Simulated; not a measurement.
# TiCl4: 35Cl nuclear quadrupole resonance

Cell: a COD entry, its atoms then relaxed with PBE in this cell.

Space group P2_1/c (No. 14); a = 9.6700, b = 6.4737, c = 9.6820 Å, β = 102.17°.

```
site  Wyckoff  site symmetry       x       y       z
  Ti       4e              1  0.2505  0.0773  0.1320
 Cl5       4e              1  0.1889  0.3948  0.0748
 Cl9       4e              1  0.0757  0.9161  0.1949
Cl13       4e              1  0.3071  0.9198  0.9531
Cl17       4e              1  0.4320  0.0755  0.3087
```

One atom of each set is listed.

Method: Kohn–Sham DFT, r2SCAN, plane waves and PAW, scalar-relativistic, 500 eV cutoff, Γ-centred 3×5×3 k-points, Fermi–Dirac smearing 0.02 eV.

35Cl: I = 3/2, Q = -81.12 mb (year-2017 value). Static lattice, zero field.

Question: Predict the zero-field 35Cl lines of each site.

Answer: For I = 3/2 there is one line, ν = (|C_Q|/2)(1 + η²/3)^½.

```
site  atoms  V_zz (10²¹ V/m²)  C_Q (MHz)     η  line frequencies (MHz)
 Cl5      4              6.18      -12.1  0.02                    6.07
 Cl9      4              6.24      -12.2  0.03                    6.12
Cl13      4              6.23      -12.2  0.05                    6.11
Cl17      4              6.28      -12.3  0.03                    6.16
```

Question: And for ³⁷Cl (I = 3/2, Q = -63.93 mb) on Cl17?

Answer: C_Q scales with Q to -9.71 MHz, with lines at 4.85 MHz.

At Cl5, Cl9, Cl13 and Cl17 V_zz points along its bond to Ti (within 1°) in each case.

The run took 2.7 min of wall time (2.7 min of CPU time) and 2.2 GiB at its peak, on 1 thread of Arm Neoverse V2 (aarch64; 8 cores open to the job, memory cap 3.0 GiB, no GPU), a shared host with a load of 0.4 a core.
